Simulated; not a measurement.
Stability checks on a candidate for Ca3P2

The structure comes from a generated guess, relaxed at this level; another structure or a mixture of phases may lie lower.

Level of theory: DFT PBE, scalar-relativistic, plane waves, PAW. Cutoff 420 eV, Γ-centred 6×6×6 mesh (5-atom cell), Gaussian smearing of 0.02 eV, no spin polarisation.

```cif
data_structure
_symmetry_space_group_name_H-M 'P 1'
_symmetry_Int_Tables_number 1
_cell_length_a 5.3521
_cell_length_b 5.3521
_cell_length_c 5.3521
_cell_angle_alpha 82.455
_cell_angle_beta 82.455
_cell_angle_gamma 82.455
_cell_volume 149.65
loop_
_atom_site_label
_atom_site_type_symbol
_atom_site_fract_x
_atom_site_fract_y
_atom_site_fract_z
_atom_site_occupancy
Ca1 Ca 0.20750 0.79250 0.50000 1
Ca2 Ca 0.50000 0.20750 0.79250 1
Ca3 Ca 0.79250 0.50000 0.20750 1
P1 P 0.29973 0.29973 0.29973 1
P2 P 0.70027 0.70027 0.70027 1
```

Energies over the elements count from the elements' standard structures at the same level, with no fitted energy shifts. The references include black phosphorus.

**Question.** These tests were run: energy against the elements; phonons at Γ; elastic tensor. What do they show?

**Answer.**

```json
{"test": "energy against the elements", "result": "−0.998 eV/atom"}
{"test": "phonons at Γ", "result": "lowest optical mode 107 cm⁻¹"}
{"test": "elastic tensor", "result": "least eigenvalue 10 GPa"}
```

It fails none of these tests. Whether a mixture of other phases lies lower isn't tested here. Phonons away from Γ weren't computed.

The reference form of P is held partly by dispersion forces, which this level lacks. The run for the phonons used a 6×6×6 k mesh. The run for the elastic tensor used a 6×6×6 k mesh.

Wall time of the runs, where recorded: PBE single point (5 atoms), 2.1 s; PBE cell relaxation (2 runs, 5 atoms), 14 to 40 s each; PBE phonon run, 5.6 min; PBE elastic-constant run (5 atoms), 11 min. They ran on one thread of Arm Neoverse V2. Launch command: `dft run input.yaml --threads 1 --pin off --max-ram 2560MiB --backend cpu --events-out ev --progress --plain --runs-dir out`. The times give a sense of scale, and aren't a controlled comparison. The hosts were shared, so the times are rough. The program was a development build.
